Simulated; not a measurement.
# HfGe (P1): convergence with k mesh

Aim: find how far k mesh must go before the results for HfGe settle, at PBE. This setting moves, with any that are tied to it; all else stays.

Everything below comes from runs of the program. Logs are shortened: lines on timing, memory, paths and dates and some standing lists are left out, and cuts for length are marked.

### 1 The cell of the first run

The typed cell holds 2 atoms: a = 3.220 Å, b = 3.220 Å, c = 4.108 Å, α = 90.00°, β = 90.00°, γ = 90.00°.

The cell was built by a generator and needn't be a form met in nature.

The cell isn't the ideal one: atoms moved at random, drawn with an rms of 0.05 Å.

### 2 With k mesh 3 × 3 × 2

input.yaml reads:

```yaml
crystal:
  lattice:
    - [3.219666, 0.0, 0.0]
    - [0.0, 3.219666, 0.0]
    - [0.0, 0.0, 4.1084277]
  atoms:
    - { symbol: Hf, position: [0.502333, 0.506283, 0.015564] }
    - { symbol: Ge, position: [0.011324, 0.011575, 0.006272] }
hamiltonian:
  xc: pbe
  pseudopotentials: { kind: paw }
kpoints:
  mp_grid: { grid: [3, 3, 2] }
scf:
  occupations: { method: gaussian, width: 0.05 }
output:
  forces: true
  stress: true
  eigenvalues: true
```

Potentials or basis: built-in PAW.

On the command line:

```console
> dft run input.yaml --threads 2 --pin off --max-ram 5632MiB --backend cpu --events-out ev --progress --plain --runs-dir out
```

Wall time 0.99 s (2 threads of Arm Neoverse V1, shared host); peak memory 0.3 GiB.

Results:

| Property | Result |
| --- | --- |
| Free energy | -20012.3110 eV |
| Pressure | 62.0 GPa |
| Largest force | 1.516 eV/Å |
| Band gap on the k mesh | none (metal or under the smearing width) |

### 3 With k mesh 3 × 3 × 3

Changes to input.yaml since step 2:

```diff
@@ -12,3 +12,3 @@
 kpoints:
-  mp_grid: { grid: [3, 3, 2] }
+  mp_grid: { grid: [3, 3, 3] }
 scf:
```

Potentials or basis: built-in PAW.

On the command line:

```console
> dft run input.yaml --threads 2 --pin off --max-ram 5632MiB --backend cpu --events-out ev --progress --plain --runs-dir out
```

It took 1.1 s on 2 threads of Arm Neoverse V1, shared host; peak memory 0.3 GiB.

Results:

```yaml
Free_energy: -20012.4696 eV
Pressure: 61.1 GPa
Largest_force: 1.492 eV/Å
Band_gap_on_the_k_mesh: none (metal or under the smearing width)
```

### 4 With k mesh 4 × 4 × 3

Changes to input.yaml since step 3:

```diff
@@ -12,3 +12,3 @@
 kpoints:
-  mp_grid: { grid: [3, 3, 3] }
+  mp_grid: { grid: [4, 4, 3] }
 scf:
```

On the command line:

```console
> dft run input.yaml --threads 2 --pin off --max-ram 5632MiB --backend cpu --events-out ev --progress --plain --runs-dir out
```

Run time: 1.8 s. Hardware: 2 threads of Arm Neoverse V1, shared host; peak memory 0.32 GiB.

Results:

| Quantity | Value |
| --- | --- |
| Free energy | -20012.2757 eV |
| Pressure | 60.9 GPa |
| Largest force | 1.490 eV/Å |
| Band gap on the k mesh | none (metal or under the smearing width) |

### 5 With k mesh 5 × 5 × 4

Changes to input.yaml since step 4:

```diff
@@ -12,3 +12,3 @@
 kpoints:
-  mp_grid: { grid: [4, 4, 3] }
+  mp_grid: { grid: [5, 5, 4] }
 scf:
```

On the command line:

```console
> dft run input.yaml --threads 2 --pin off --max-ram 5632MiB --backend cpu --events-out ev --progress --plain --runs-dir out
```

Wall time 2.9 s (2 threads of Arm Neoverse V1, shared host); peak memory 0.36 GiB.

Results:

- Free energy: -20012.3042 eV
- Pressure: 60.7 GPa
- Largest force: 1.370 eV/Å
- Band gap on the k mesh: none (metal or under the smearing width)

### 6 With k mesh 6 × 6 × 5

Changes to input.yaml since step 5:

```diff
@@ -12,3 +12,3 @@
 kpoints:
-  mp_grid: { grid: [5, 5, 4] }
+  mp_grid: { grid: [6, 6, 5] }
 scf:
```

Potentials or basis: built-in PAW.

On the command line:

```console
> dft run input.yaml --threads 2 --pin off --max-ram 5632MiB --backend cpu --events-out ev --progress --plain --runs-dir out
```

Wall time 4.7 s (2 threads of Arm Neoverse V1, shared host); peak memory 0.39 GiB.

Results (log left out):

```yaml
Free_energy: -20012.3313 eV
Pressure: 60.6 GPa
Largest_force: 1.416 eV/Å
Band_gap_on_the_k_mesh: none (metal or under the smearing width)
```

### 7 With k mesh 7 × 7 × 6

Changes to input.yaml since step 6:

```diff
@@ -12,3 +12,3 @@
 kpoints:
-  mp_grid: { grid: [6, 6, 5] }
+  mp_grid: { grid: [7, 7, 6] }
 scf:
```

On the command line:

```console
> dft run input.yaml --threads 2 --pin off --max-ram 5632MiB --backend cpu --events-out ev --progress --plain --runs-dir out
```

Run time: 8.3 s. Hardware: 2 threads of Arm Neoverse V1, shared host; peak memory 0.44 GiB.

It converged, with:

```yaml
Free_energy: -20012.3048 eV
Pressure: 61.5 GPa
Largest_force: 1.449 eV/Å
Band_gap_on_the_k_mesh: none (metal or under the smearing width)
```

### 8 With k mesh 9 × 9 × 7

Changes to input.yaml since step 7:

```diff
@@ -12,3 +12,3 @@
 kpoints:
-  mp_grid: { grid: [7, 7, 6] }
+  mp_grid: { grid: [9, 9, 7] }
 scf:
```

On the command line:

```console
> dft run input.yaml --threads 2 --pin off --max-ram 5632MiB --backend cpu --events-out ev --progress --plain --runs-dir out
```

Wall time 16 s (2 threads of Arm Neoverse V1, shared host); peak memory 0.55 GiB.

The run converged. Its results:

* Free energy: -20012.2747 eV
* Pressure: 61.1 GPa
* Largest force: 1.433 eV/Å
* Band gap on the k mesh: none (metal or under the smearing width)

### 9 With k mesh 11 × 11 × 9

Changes to input.yaml since step 8:

```diff
@@ -12,3 +12,3 @@
 kpoints:
-  mp_grid: { grid: [9, 9, 7] }
+  mp_grid: { grid: [11, 11, 9] }
 scf:
```

Potentials or basis: built-in PAW.

On the command line:

```console
> dft run input.yaml --threads 2 --pin off --max-ram 5632MiB --backend cpu --events-out ev --progress --plain --runs-dir out
```

Run time: 29 s. Hardware: 2 threads of Arm Neoverse V1, shared host; peak memory 0.75 GiB.

The run converged. Its results:

```yaml
Free_energy: -20012.2889 eV
Pressure: 61.3 GPa
Largest_force: 1.446 eV/Å
Band_gap_on_the_k_mesh: none (metal or under the smearing width)
```

### 10 With k mesh 14 × 14 × 11

Changes to input.yaml since step 9:

```diff
@@ -12,3 +12,3 @@
 kpoints:
-  mp_grid: { grid: [11, 11, 9] }
+  mp_grid: { grid: [14, 14, 11] }
 scf:
```

Potentials or basis: built-in PAW.

On the command line:

```console
> dft run input.yaml --threads 2 --pin off --max-ram 5632MiB --backend cpu --events-out ev --progress --plain --runs-dir out
```

Log:

```text
Warning: RAYON_NUM_THREADS=2 ignored (pool sized by the plan → 2); use --threads N
Engine: dft, aarch64-unknown-linux-gnu
Pseudopotentials: kind: paw
Pseudopotential: Hf, paw, valence charge 26, recommended cutoff 420 eV (normal), Hf.paw
Pseudopotential: Ge, paw, valence charge 14, recommended cutoff 420 eV (normal), Ge.paw
Functional definition: PBE
  parameter kappa = 0.804
  parameter beta = 0.06672455060314922
  exchange = pbe_x(kappa = kappa, mu = beta*pi^2/3)
  correlation = pbe_c(beta = beta)
Crystal: 2 atoms, lattice volume = 42.589 Å³
Basis set: ecut = 420 eV, 837 PW (Γ), exchange–correlation on 48×48×60 points (8 copies of the dense FFT grid, shifted against one another)
Bands: 24, of which v1, the nominal top of the filled ones, is band 20 counted from 1 (19 counted from 0)
Symmetry: 1 space group operations
Space group: P1 (ITA 1), of the structure as read, at distance tolerance 3.5e-5 Å
k-points: 1080 of 2156 (time reversal used)
Non-local potential: Hf, projectors of the file, l = 0: 3, l = 1: 2, l = 2: 2, l = 3: 3
Non-local potential: Ge, projectors of the file, l = 0: 2, l = 1: 2, l = 2: 3, l = 3: 1
PAW form: soft (Blöchl's): semilocal exchange-correlation on the pseudo side does not see the compensation charge
PAW one-centre angular grid: Hf, 590 points (default); XC on 64 Gauss nodes
PAW one-centre angular grid: Ge, 590 points (default); XC on 64 Gauss nodes
Initial density: superposition of atomic densities (neutral atoms: chi_scale 0, normalization atom), corrected by the library's trained network
Initial wavefunctions: pseudopotential atomic-orbital guess
Functional: x = pbe(κ = 0.804, μ = 0.2195149727645171), c = pbe(β = 0.06672455060314922)
SCF iter   1: F=—  HF=-20012.324227 eV  |F-HF|=—  |Δ(HF+E_count)|=         —  Δρ=1.05e-2  dr2=8.79e-2  ethr=1.77e-3  ⟨swp⟩=5.6  Hψ=100186  notcnv=0
preconditioner: auto → LDOS  [metal: Δε(μ)=0.023 eV  Ē_g=19.283 eV  σ=0.050 eV  W_gap=0.26  n_scr=14 (ndim 8)  ℏωp=35.1 eV  f_vac=0.156  D(μ)=0.81/eV (n_scr^D=2)  β→1.0]
SCF iter   2: F=—  HF=-20012.295531 eV  |F-HF|=—  |Δ(HF+E_count)|=   2.87e-2  Δρ=4.35e-3  dr2=8.26e-3  ethr=2.20e-4  ⟨swp⟩=2.6  Hψ=59973  notcnv=0  defer=94
SCF iter   3: F=—  HF=-20012.293100 eV  |F-HF|=—  |Δ(HF+E_count)|=   2.43e-3  Δρ=1.34e-3  dr2=6.41e-4  ethr=2.06e-5  ⟨swp⟩=2.0  Hψ=51319  notcnv=0  defer=94
SCF iter   4: F=—  HF=-20012.292583 eV  |F-HF|=—  |Δ(HF+E_count)|=   5.18e-4  Δρ=3.58e-4  dr2=4.73e-5  ethr=1.60e-6  ⟨swp⟩=2.0  Hψ=45299  notcnv=0  defer=94
SCF iter   5: F=—  HF=-20012.292595 eV  |F-HF|=—  |Δ(HF+E_count)|=   1.24e-5  Δρ=1.37e-4  dr2=1.00e-5  ethr=1.18e-7  ⟨swp⟩=2.0  Hψ=47483  notcnv=0  defer=94
SCF iter   6: F=—  HF=-20012.292594 eV  |F-HF|=—  |Δ(HF+E_count)|=   1.10e-6  Δρ=4.95e-5  dr2=9.68e-7  ethr=2.51e-8  ⟨swp⟩=2.0  Hψ=47485  notcnv=0  defer=94
SCF iter   7: F=—  HF=-20012.292594 eV  |F-HF|=—  |Δ(HF+E_count)|=   3.26e-7  Δρ=1.91e-5  dr2=1.42e-7  ethr=2.50e-10  ⟨swp⟩=6.3  Hψ=128831  notcnv=0
SCF iter   8: F=-20012.292594 eV  HF=-20012.292594 eV  |F-HF|=5.45e-9  |Δ(HF+E_count)|=   1.61e-7  Δρ=5.48e-6  dr2=1.48e-8  ethr=2.50e-10  ⟨swp⟩=5.1  Hψ=111348  notcnv=0
SCF 1 converged in 8 iterations: F = -20012.292594 eV  dr2 = 1.48e-8
SCF converged after 8 iterations
Free energy (F): -20012.292594 eV
Harris-Foulkes:  -20012.292594 eV  (|F-HF|=5.45e-9)
Internal energy: -20012.291221 eV  (E = F + TS)
E sigma→0 (E₀):  -20012.291908 eV
Entropy (-TS):   -0.001374 eV (-0.687 meV/atom)
Fermi energy:    14.356013 eV
--- Per-component energies (eV) ---
  E_band       = -151.931658
  E_kinetic    = 558.081084
  E_local      = -9271.349484  (includes V_loc(G=0)·N_el)
  E_nonlocal   = -823.069994
  E_hartree    = 4310.413879
  E_xc         = -383.695222
  E_vxc        = -341.342796  (∫ρ·V_xc dr)
  E_paw        = -8949.365423  (= ΣΔE_a)
  E_vpaw       = 1104.922923  (= ΣTr[D̂ρ^β])
  E_aug_tail   = 0.000255  (compensation charges beyond the density's cutoff)
  E_ewald      = -5453.306315
  E_smearing   = -0.001374  (= −TS)
  E_closure    = -0.000000  (closes the sum)
  Σ components = -20012.292594   (vs F -20012.292594, Δ=0.00e0)
--- Forces (eV/Å), atoms counted from 1 ---
  atom   1  Hf     1.18047981     0.69650316     0.39168948
  atom   2  Ge    -1.18051573    -0.69656374    -0.39157473
  max |Σ_I F_I| component: 1.15e-4 eV/Å
--- Stress (GPa, compression-positive) ---
       92.100492       0.275161       0.168197
        0.275160      92.285151       0.099245
        0.168197       0.099244      -1.640649
  P = ⅓ Tr σ = 60.9150 GPa (609.150 kbar)
--- Band table (eV; the first three rows and the last of 1080) ---
  k-point 0: bands = ["-46.9229", "-15.9847", "-15.6316", "-15.6261", "-9.4644", "-9.3631", "-9.2802", "-9.2380", "-9.2363", "3.0505", "3.1014", "3.1024", "3.1813", "3.1909", "3.2894", "3.2919", "3.4487", "12.7123", "12.8610", "14.3480", "17.7263", "17.7503", "17.7901", "18.5399"]
  k-point 1: bands = ["-46.9229", "-15.9868", "-15.6315", "-15.6260", "-9.4644", "-9.3631", "-9.2799", "-9.2381", "-9.2363", "3.0503", "3.1016", "3.1026", "3.1812", "3.1908", "3.2898", "3.2919", "3.4761", "12.6082", "12.7210", "14.6137", "17.6739", "17.6882", "17.7847", "18.5843"]
  k-point 2: bands = ["-46.9228", "-15.9925", "-15.6312", "-15.6257", "-9.4644", "-9.3631", "-9.2793", "-9.2383", "-9.2365", "3.0496", "3.1020", "3.1030", "3.1810", "3.1908", "3.2905", "3.2920", "3.5518", "12.1098", "12.7448", "15.1756", "17.5386", "17.5461", "17.7866", "18.6801"]
  k-point 1079: bands = ["-46.8827", "-16.0488", "-16.0437", "-15.9186", "-9.4146", "-9.2618", "-9.2602", "-9.2598", "-9.2316", "3.0817", "3.0821", "3.0849", "3.1564", "3.2190", "3.3071", "3.3072", "5.7080", "13.8101", "13.8243", "14.5251", "14.5275", "15.0635", "18.1271", "20.3422"]
```

Run time: 65 s. Hardware: 2 threads of Arm Neoverse V1, shared host; peak memory 1.2 GiB.

Results:

```yaml
Free_energy: -20012.2926 eV
Pressure: 60.9 GPa
Largest_force: 1.426 eV/Å
Band_gap_on_the_k_mesh: none (metal or under the smearing width)
```

### 11 The series at a glance

```
      k mesh  energy less the tightest run, at zero smearing (meV/atom)  pressure (GPa)  largest force (eV/Å)  SCF cycles  CPU time (s)  peak memory (GiB)
   3 × 3 × 2                                                      -7.90           61.99                 1.516          10           1.8                0.3
   3 × 3 × 3                                                     -88.03           61.08                 1.492           8             2                0.3
   4 × 4 × 3                                                       8.77           60.86                 1.490           9           3.4               0.32
   5 × 5 × 4                                                      -5.44           60.66                 1.370           8           5.7               0.36
   6 × 6 × 5                                                     -19.53           60.56                 1.416           7           9.2               0.39
   7 × 7 × 6                                                      -6.00           61.52                 1.449           9            16               0.44
   9 × 9 × 7                                                       9.42           61.13                 1.433           9            31               0.55
 11 × 11 × 9                                                       1.90           61.29                 1.446           8            58               0.75
14 × 14 × 11                                                       0.00           60.91                 1.426           8           130                1.2
```

Not settled before the last step: the energy (to 1 meV/atom), the pressure (to 0.1 GPa), the largest force (to 0.005 eV/Å). Meshes of other sizes hit other points, so gaps and Fermi surfaces needn't settle smoothly. The tightest run that finished is the yardstick and may itself not be fully converged.
